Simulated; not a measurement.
# Relaxing an invented Sn3Se2 structure

Level of theory: DFT PBE, scalar-relativistic, plane waves, PAW. Cutoff 420 eV, Gaussian smearing, Γ-centred meshes. Cell and atoms relax first on a coarse mesh, the cell is then made exact in the group found at 0.06 to 0.08 Å, and last on a converged mesh; the steps can't lower the symmetry of their start. No spin polarisation.

The guess for Sn3Se2 was proposed by analogy with related compounds (P-3m1, No. 164). Its size is a guess.

```
Sn Se
1.0
     4.10000    0.00000    0.00000
    -2.05000    3.55070    0.00000
     0.00000    0.00000    9.20000
Sn Se
3 2
Direct
  0.00000 0.00000 0.00000
  0.66667 0.33333 0.40000
  0.33333 0.66667 0.60000
  0.33333 0.66667 0.17000
  0.66667 0.33333 0.83000
```

The zero of energy is the elements' standard structures at the same level; no fitted shifts are applied. The references include grey tin.

Question: Which structure results?

Answer: The symmetry stays P-3m1 (No. 164). The volume per atom grows by 3.4 %, from 26.8 to 27.7 Å³. The shortest distance goes from 2.84 Å (Sn–Se) to 2.97 Å (Sn–Se). The ratio c/a of the conventional cell changes by a factor of 1.11. Conventional cell: a = 4.001 Å, c = 9.986 Å. Sn on a site of symmetry -3m is surrounded by 6 Se at 3.01 Å; around Sn on a site of symmetry 3m lie 3 Se at 2.97 Å and 3 Sn at 3.32 Å; Se is surrounded by 6 Sn at 2.97–3.01 Å.

```cif
data_structure
_symmetry_space_group_name_H-M 'P-3m1'
_symmetry_Int_Tables_number 164
_cell_length_a 4.0014
_cell_length_b 4.0014
_cell_length_c 9.9858
_cell_angle_alpha 90.000
_cell_angle_beta 90.000
_cell_angle_gamma 120.000
_cell_volume 138.47
loop_
_atom_site_label
_atom_site_type_symbol
_atom_site_symmetry_multiplicity
_atom_site_Wyckoff_symbol
_atom_site_fract_x
_atom_site_fract_y
_atom_site_fract_z
_atom_site_occupancy
Sn1 Sn 1 a 0.00000 0.00000 0.00000 1
Sn2 Sn 2 d 0.66667 0.33333 0.38033 1
Se1 Se 2 d 0.33333 0.66667 0.19376 1
```

Question: Give its energy and gap.

Answer:

| Property | Result |
| --- | --- |
| Energy over the elements | −0.21 eV/atom |
| Gap on the 12×12×4 mesh of the 5-atom cell | 0 eV (a metal) |

The last run used Gaussian smearing of 0.10 eV. The reference form of Se is held partly by dispersion forces, which this level lacks. A structure relaxed within its symmetry needn't be a true minimum. Another cell of the same search, in Cm, lies 97 meV/atom lower, so this cell isn't the stable form at this level.

Time and hardware: 3 of the runs behind this (PBE cell relaxation; inputs of 5 to 10 atoms) took 28 s to 6.9 min of wall time each, on 1 to 4 threads of Arm Neoverse V1. Launch command of the longest: `dft run input.yaml --threads 4 --pin off --max-ram 10240MiB --backend cpu --events-out ev --progress --plain --runs-dir out`. The hosts were shared, so the times are rough. The program was a development build.
